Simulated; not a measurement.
Formation energy of MoSi2-type BaF₂

Level of theory: DFT, PBE, scalar-relativistic, no spin polarisation; plane waves to 420 eV with PAW datasets, 14×14×14 k-mesh, Gaussian smearing of 0.05 eV; PAW files: the program's generated set soft_2.

The start was a prototype's sites filled with these elements. The Crystallography Open Database lists the compound in space group Fm-3m, so this is a trial structure.

The structure is tetragonal, space group I4/mmm (No. 139). The conventional cell has a = 3.659 Å, b = 3.659 Å, c = 7.770 Å, α = 90.00°, β = 90.00°, γ = 90.00°. Ba (site symmetry 4/mmm) has 10 F at 2.65 to 2.87 Å as nearest neighbours. F (site symmetry 4mm) has 1 F at 2.48 Å and 1 Ba at 2.65 Å as nearest neighbours. (Shells end 15 % past the nearest neighbour.)

The elements were computed in their standard states (gases as isolated molecules) with the same datasets, cutoff and functional. Absolute energies hang on the potentials; compare differences alone.

Energy of the relaxed cell (3 atoms, smearing extrapolated to zero): -7571.630 eV. Elements, in eV/atom: Ba -5949.540, F -805.594.

Task: What is the formation energy?

Result: [-7571.630 − (1 × -5949.540 + 2 × -805.594)] / 3 = -3.63 eV/atom, or -351 kJ per mole of atoms.

The value is for 0 K, without zero-point energy and without any correction for the binding of gas molecules. Uncorrected semilocal values for oxides, chalcogenides and halides often miss by tenths of an eV an atom. A negative value shows stability against the elements alone, not against other compounds or structures.

Bader charges against formal ones: Ba +1.67 (+2), F −0.83 (−1). The cations give up 83 % of the formal charge; Bader charges stay under formal ones because the anions' density reaches into the cations' basins, though a share this high marks a strongly ionic bond.

Formal charges Ba²⁺, F⁻ balance and leave closed shells on every ion, so a band insulator is expected, and the gap is 4.33 eV.

Semilocal functionals underestimate band gaps, commonly by a third or more. These numbers lack spin–orbit coupling.

Time and hardware: the PBE single point behind this (3 atoms in its input) needed 29 s on 2 threads of Arm Neoverse V2, with a peak memory of 0.73 GiB. Launch command: `dft run input.yaml --threads 2 --pin off --max-ram 2662MiB --backend cpu --events-out ev --progress --plain --runs-dir out`. The host was shared, so the time is rough. The program was a development build.
